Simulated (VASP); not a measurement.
A run of VASP 6.6.1 is set up as follows.

The input INCAR:

```
SYSTEM = AgBr
  PREC = Accurate
  ENCUT = 520
  EDIFF = 1E-8
  ISMEAR = -1
  SIGMA = 0.03
  LREAL = .FALSE.
  LASPH = .TRUE.
  NELM = 100
  ALGO = Fast
  ISIF = 2
  LWAVE = .FALSE.
  LCHARG = .FALSE.
  GGA = PE
  LEFG = .TRUE.
  NBANDS = 16
```

File KPOINTS:

```
regular mesh
0
G
  13 13 13
  0 0 0
```

POSCAR

```
AgBr
1.0
    0.0000000000      2.8776028674      3.0080613852
    2.8776028674      0.0000000000      3.0080613852
    2.8776028674      2.8776028674      0.0000000000
Ag Br
1 1
Direct
    0.0000000000      0.0000000000      0.0000000000
    0.5000000000      0.5000000000      0.5000000000
```

Potentials or basis: VASP PAW PBE potentials, release 64 (Ag, Br).

The run is started by

```bash
$ cat potpaw_PBE.64/Ag/POTCAR potpaw_PBE.64/Br/POTCAR > POTCAR
$ mpirun -np 1 vasp_std > vasp.out
```

(1) What does it give for the pressure?

(2) What does it give for the band gap on the k mesh?

Results:

(1) 0.1 GPa.

(2) 0.59 eV, indirect (least direct gap 2.36 eV).

Caveat: an odd mesh through Γ misses points on the zone boundary, where band edges often lie.

Timing: the VASP run behind this (2 atoms in its input) needed 1.9 min of wall time on one MPI rank of AMD EPYC 9R45 (Zen 5). The host was shared with other jobs.
